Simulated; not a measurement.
Geometry optimisation: input, command and trajectory.

```yaml
crystal:
  lattice:
    - [3.1597452154, -4.8732924504, 0.0]
    - [3.1597452154, 4.8732924504, 0.0]
    - [0.0, 0.0, 4.3394910866]
  atoms:
    - { symbol: Al, position: [0.1751, 0.8249, 0.25] }
    - { symbol: Al, position: [0.8249, 0.1751, 0.75] }
    - { symbol: Al, position: [0.1179, 0.3079, 0.25] }
    - { symbol: Al, position: [0.8821, 0.6921, 0.75] }
    - { symbol: Al, position: [0.3079, 0.1179, 0.75] }
    - { symbol: Al, position: [0.6921, 0.8821, 0.25] }
    - { symbol: Cl, position: [0.6321, 0.3679, 0.25] }
    - { symbol: Cl, position: [0.3679, 0.6321, 0.75] }
basis:
  ecutwfc: 420
kpoints:
  mp_grid: { grid: [4, 4, 4] }
hamiltonian:
  xc: pbe
scf:
  occupations: { method: gaussian, width: 0.1 }
  lower_state_search: "off"
output:
  forces: true
  stress: true
  eigenvalues: true
relax:
  adjacent_minimum: "off"
  f_tol: 0.04
  max_steps: 70
  cell: { stress_tol: 0.4 }
```

```bash
dft run input.yaml --threads 1 --pin off --max-ram 2560MiB --backend cpu --events-out ev --progress --plain --runs-dir out
```

Theory: DFT PBE, scalar-relativistic, plane waves, PAW.

Of 25 frames 10 are shown, positions in Å and forces in eV/Å; the SCF threshold varies from step to step. Steps run on the plane waves of an earlier cell, with a Pulay correction in the pressure. The basis is chosen afresh for the last frame, the zero of the energies, and at times for earlier ones too; energy and pressure step there, also at an unchanged geometry. Here that happened at step 23 (-10 meV/atom, 0.4 GPa); the frames before carry an error of that size. The mark taken_back stands on steps that the optimiser undid.

```xyz
8
Lattice="3.1597 -4.8733 0.0000 3.1597 4.8733 0.0000 0.0000 0.0000 4.3395" Properties=species:S:1:pos:R:3:forces:R:3 pbc="T T T" step=1 free_energy_over_end_meV_per_atom=424.68 pressure_GPa=11.78
Al    3.1597    3.1667    1.0849    0.0000   -0.2837    0.0000
Al    3.1597   -3.1667    3.2546    0.0000    0.2837    0.0000
Al    1.3454    0.9259    1.0849    0.6220   -0.0320    0.0000
Al    4.9741   -0.9259    3.2546   -0.6220    0.0320    0.0000
Al    1.3454   -0.9259    3.2546    0.6220    0.0320    0.0000
Al    4.9741    0.9259    1.0849   -0.6220   -0.0320    0.0000
Cl    3.1597   -1.2875    1.0849    0.0000    1.3875    0.0000
Cl    3.1597    1.2875    3.2546    0.0000   -1.3875    0.0000
8
Lattice="3.4364 -4.6581 0.0000 3.4364 4.6581 0.0000 0.0000 0.0000 4.9238" Properties=species:S:1:pos:R:3:forces:R:3 pbc="T T T" step=4 free_energy_over_end_meV_per_atom=201.27 pressure_GPa=-0.49
Al    3.4364    3.1145    1.2309    0.0000    0.1354    0.0000
Al    3.4364   -3.1145    3.6928    0.0000   -0.1354    0.0000
Al    1.5100    0.9770    1.2309    0.0869   -0.0424    0.0000
Al    5.3627   -0.9770    3.6928   -0.0869    0.0424    0.0000
Al    1.5100   -0.9770    3.6928    0.0869    0.0424    0.0000
Al    5.3627    0.9770    1.2309   -0.0869   -0.0424    0.0000
Cl    3.4364   -0.7257    1.2309    0.0000   -0.1739    0.0000
Cl    3.4364    0.7257    3.6928    0.0000    0.1739    0.0000
8
Lattice="3.4498 -4.5758 0.0000 3.4498 4.5758 0.0000 0.0000 0.0000 4.9294" Properties=species:S:1:pos:R:3:forces:R:3 pbc="T T T" step=6 free_energy_over_end_meV_per_atom=194.05 pressure_GPa=0.01
Al    3.4498    3.2011    1.2323    0.0000    0.0974    0.0000
Al    3.4498   -3.2011    3.6970    0.0000   -0.0974    0.0000
Al    1.6043    1.0024    1.2323   -0.0455    0.0287    0.0000
Al    5.2953   -1.0024    3.6970    0.0455   -0.0287    0.0000
Al    1.6043   -1.0024    3.6970   -0.0455   -0.0287    0.0000
Al    5.2953    1.0024    1.2323    0.0455    0.0287    0.0000
Cl    3.4498   -0.7488    1.2323    0.0000   -0.1122    0.0000
Cl    3.4498    0.7488    3.6970    0.0000    0.1122    0.0000
8
Lattice="3.7441 -4.0740 0.0000 3.7441 4.0740 0.0000 0.0000 0.0000 4.8037" Properties=species:S:1:pos:R:3:forces:R:3 pbc="T T T" step=9 free_energy_over_end_meV_per_atom=106.86 pressure_GPa=1.50
Al    3.7441    3.3178    1.2009    0.0000   -0.1689    0.0000
Al    3.7441   -3.3178    3.6028    0.0000    0.1689    0.0000
Al    1.9024    1.2234    1.2009   -0.1864    0.2057    0.0000
Al    5.5859   -1.2234    3.6028    0.1864   -0.2057    0.0000
Al    1.9024   -1.2234    3.6028   -0.1864   -0.2057    0.0000
Al    5.5859    1.2234    1.2009    0.1864    0.2057    0.0000
Cl    3.7441   -0.8200    1.2009    0.0000   -0.0977    0.0000
Cl    3.7441    0.8200    3.6028    0.0000    0.0977    0.0000
8
Lattice="3.7684 -4.0295 0.0000 3.7684 4.0295 0.0000 0.0000 0.0000 5.1861" Properties=species:S:1:pos:R:3:forces:R:3 pbc="T T T" step=12 free_energy_over_end_meV_per_atom=28.06 pressure_GPa=1.08
Al    3.7684    3.2649    1.2965    0.0000    0.0901    0.0000
Al    3.7684   -3.2649    3.8896    0.0000   -0.0901    0.0000
Al    1.5383    1.5660    1.2965    0.1373   -0.0356    0.0000
Al    5.9985   -1.5660    3.8896   -0.1373    0.0356    0.0000
Al    1.5383   -1.5660    3.8896    0.1373    0.0356    0.0000
Al    5.9985    1.5660    1.2965   -0.1373   -0.0356    0.0000
Cl    3.7684   -0.7461    1.2965    0.0000    0.3280    0.0000
Cl    3.7684    0.7461    3.8896    0.0000   -0.3280    0.0000
8
Lattice="3.7639 -4.1345 0.0000 3.7639 4.1345 0.0000 0.0000 0.0000 5.2664" Properties=species:S:1:pos:R:3:forces:R:3 pbc="T T T" step=14 free_energy_over_end_meV_per_atom=34.91 pressure_GPa=-1.56 taken_back
Al    3.7639    3.3386    1.3166    0.0000    0.1629    0.0000
Al    3.7639   -3.3386    3.9498    0.0000   -0.1629    0.0000
Al    1.5249    1.6193    1.3166   -0.0517    0.1830    0.0000
Al    6.0028   -1.6193    3.9498    0.0517   -0.1830    0.0000
Al    1.5249   -1.6193    3.9498   -0.0517   -0.1830    0.0000
Al    6.0028    1.6193    1.3166    0.0517    0.1830    0.0000
Cl    3.7639   -0.6764    1.3166    0.0000   -0.5209    0.0000
Cl    3.7639    0.6764    3.9498    0.0000    0.5209    0.0000
8
Lattice="3.8440 -4.2750 0.0000 3.8440 4.2750 0.0000 0.0000 0.0000 4.8887" Properties=species:S:1:pos:R:3:forces:R:3 pbc="T T T" step=17 free_energy_over_end_meV_per_atom=16.53 pressure_GPa=0.60
Al    3.8440    3.4926    1.2222    0.0000    0.0675    0.0000
Al    3.8440   -3.4926    3.6666    0.0000   -0.0675    0.0000
Al    1.5440    1.6700    1.2222   -0.0496    0.0188    0.0000
Al    6.1440   -1.6700    3.6666    0.0496   -0.0188    0.0000
Al    1.5440   -1.6700    3.6666   -0.0496   -0.0188    0.0000
Al    6.1440    1.6700    1.2222    0.0496    0.0188    0.0000
Cl    3.8440   -0.8595    1.2222    0.0000    0.0497    0.0000
Cl    3.8440    0.8595    3.6666    0.0000   -0.0497    0.0000
8
Lattice="3.9987 -4.3471 0.0000 3.9987 4.3471 0.0000 0.0000 0.0000 4.7973" Properties=species:S:1:pos:R:3:forces:R:3 pbc="T T T" step=20 free_energy_over_end_meV_per_atom=12.19 pressure_GPa=0.00
Al    3.9987    3.5702    1.1993    0.0000    0.0782    0.0000
Al    3.9987   -3.5702    3.5980    0.0000   -0.0782    0.0000
Al    1.5498    1.7379    1.1993   -0.0403   -0.0223    0.0000
Al    6.4477   -1.7379    3.5980    0.0403    0.0223    0.0000
Al    1.5498   -1.7379    3.5980   -0.0403    0.0223    0.0000
Al    6.4477    1.7379    1.1993    0.0403   -0.0223    0.0000
Cl    3.9987   -0.8893    1.1993    0.0000    0.0214    0.0000
Cl    3.9987    0.8893    3.5980    0.0000   -0.0214    0.0000
8
Lattice="3.9518 -4.3562 0.0000 3.9518 4.3562 0.0000 0.0000 0.0000 4.8249" Properties=species:S:1:pos:R:3:forces:R:3 pbc="T T T" step=22 free_energy_over_end_meV_per_atom=11.27 pressure_GPa=0.01
Al    3.9518    3.5967    1.2062    0.0000   -0.0100    0.0000
Al    3.9518   -3.5967    3.6187    0.0000    0.0100    0.0000
Al    1.5378    1.7419    1.2062   -0.0062    0.0019    0.0000
Al    6.3657   -1.7419    3.6187    0.0062   -0.0019    0.0000
Al    1.5378   -1.7419    3.6187   -0.0062   -0.0019    0.0000
Al    6.3657    1.7419    1.2062    0.0062    0.0019    0.0000
Cl    3.9518   -0.8811    1.2062    0.0000   -0.0249    0.0000
Cl    3.9518    0.8811    3.6187    0.0000    0.0249    0.0000
8
Lattice="4.0057 -4.3544 0.0000 4.0057 4.3544 0.0000 0.0000 0.0000 4.8267" Properties=species:S:1:pos:R:3:forces:R:3 pbc="T T T" step=25 free_energy_over_end_meV_per_atom=0.00 pressure_GPa=0.03
Al    4.0057    3.6019    1.2067    0.0000   -0.0120    0.0000
Al    4.0057   -3.6019    3.6200    0.0000    0.0120    0.0000
Al    1.5503    1.7471    1.2067   -0.0019    0.0068    0.0000
Al    6.4611   -1.7471    3.6200    0.0019   -0.0068    0.0000
Al    1.5503   -1.7471    3.6200   -0.0019   -0.0068    0.0000
Al    6.4611    1.7471    1.2067    0.0019    0.0068    0.0000
Cl    4.0057   -0.8893    1.2067    0.0000    0.0094    0.0000
Cl    4.0057    0.8893    3.6200    0.0000   -0.0094    0.0000
```

The start puts this composition into another compound's structure type, which needn't suit it. At the end the space group is Cmcm (tolerance 0.05 Å).

Time: 53 s on 1 thread of Intel(R) Xeon(R) 6975P-C (Granite Rapids) (shared host), peak memory 0.46 GiB.

The k mesh is coarse.